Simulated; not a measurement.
Two states of GaNiF6

```
CELL_PARAMETERS angstrom
2.43888 4.25195 0.00415
-2.46048 4.26442 -0.02197
0.03060 -2.84800 4.36809
ATOMIC_POSITIONS crystal
Ga 0.45443 0.53401 0.49173
Ni 0.95257 0.03679 0.00265
F 0.24061 0.59859 0.73803
F 0.91355 0.20097 0.77701
F 0.60836 0.91150 0.76893
F 0.75590 0.40891 0.23735
F 0.12701 0.74976 0.21666
F 0.38547 0.08584 0.19256
```

The numbers come from plane-wave PAW DFT: PBE, 420 eV, 5×5×4 Γ-centred k points, tetrahedron occupations. Nothing was relaxed.

State A: no moments (no spin polarisation). State B: Ni2 up (collinear spin).

Compare the two self-consistent states.

State B is lower by 39.0 meV an atom at zero smearing.

```tsv
state	free energy (meV/atom)	largest moment in a small sphere (μB)	net moment (μB/cell)	gap on mesh (eV)	pressure (GPa)	largest force (eV/Å)
A	39.0	0.00	0.00	metal	9.7	6.11
B	0.0	0.71	1.00	0.07	9.6	6.27
```

Origin: a cell with some sites substituted, so it need not be a known compound. Caveats: empty levels are not fully converged; semilocal functionals often miss the gap of such magnets; the k mesh is coarse if the cell is a metal; atoms or cell far from equilibrium; the gap is not wide against the smearing; forces and stress under tetrahedra may miss the slope of the energy; odd electron count without spin polarisation, so a magnetic state may lie lower; the Fermi level lies in a narrow band between gaps, which spin or distortion may split.

Timing: of two timed runs behind this (inputs of 8 atoms), the shorter took 84 s of wall time and the longer 2.6 min, on one thread (processor not recorded). The program was a development build.
